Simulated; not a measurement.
The guess for Tm2Te3 was made by a generator: species swapped into a database cell of Ni3Se2 (R32, No. 155), with Te on the Ni sites and Tm on the Se sites. Lengths were set from tabulated atomic sizes, so they are only a guess.

```
CELL_PARAMETERS angstrom
3.63209 2.09699 2.91526
-3.63209 2.09699 2.91526
0.00000 -4.19397 2.91526
ATOMIC_POSITIONS crystal
Tm 0.25000 0.25000 0.25000
Tm 0.75000 0.75000 0.75000
Te 0.50000 0.25000 0.75000
Te 0.75000 0.50000 0.25000
Te 0.25000 0.75000 0.50000
```

All numbers below come from DFT PBE, scalar-relativistic, plane waves, PAW, and for the lanthanide a 4f-in-core norm-conserving potential. Cutoff 690 eV, Gaussian smearing, Γ-centred meshes. Cell and atoms relax first on a coarse mesh, the cell is then made exact in the group found at 0.06 to 0.08 Å, and last on a converged mesh; the steps can't lower the symmetry of their start. No spin polarisation.

A guess keeps its type if space group and coordination stay and the shape of the cell changes little (axis ratios within about 15 %, angles within 6°); the volume may change.

**Question.** Does this structure survive the relaxation?

**Answer.** It doesn't keep its type. The symmetry stays R32 (No. 155). The volume per atom grows by 32.6 %, from 26.6 to 35.3 Å³. The shortest distance goes from 2.84 Å (Tm–Te) to 3.06 Å (Tm–Te). The ratio c/a of the conventional cell changes by a factor of 1.28. Counting neighbours within 15 % of an atom's shortest distance, the start has Te 8, Tm 6 and the end Te 4, Tm 6. In detail, at the end around Tm lie 6 Te at 3.06–3.07 Å; Te is surrounded by 4 Tm at 3.06–3.07 Å.

```cif
data_structure
_symmetry_space_group_name_H-M 'R32:H'
_symmetry_Int_Tables_number 155
_cell_length_a 7.3456
_cell_length_b 7.3456
_cell_length_c 11.3452
_cell_angle_alpha 90.000
_cell_angle_beta 90.000
_cell_angle_gamma 120.000
_cell_volume 530.15
loop_
_atom_site_label
_atom_site_type_symbol
_atom_site_symmetry_multiplicity
_atom_site_Wyckoff_symbol
_atom_site_fract_x
_atom_site_fract_y
_atom_site_fract_z
_atom_site_occupancy
Tm1 Tm 6 c 0.33333 0.66667 0.98307 1
Te1 Te 9 e 0.33333 0.35958 0.16667 1
```

The last run used a 6×6×6 mesh for its 5-atom cell and Gaussian smearing of 0.02 eV. Spin–orbit coupling, which can matter for Te, is left out. Symmetry constrained the relaxation, so the result can be a saddle point. Another cell of the same search, in R-3m, lies 139 meV/atom lower, so this cell isn't the stable form at this level.

The lanthanide is trivalent by construction, without f bands, f moments or other valences.

Cost: 3 of the runs behind this (PBE cell relaxation; inputs of 5 atoms) needed 80 s to 3.2 min of wall time each, on one thread of Arm Neoverse V2. Launch command: `dft run input.yaml --threads 1 --pin off --max-ram 2816MiB --backend cpu --events-out ev --progress --plain --runs-dir out`. The hosts were shared, and the program was a development build.
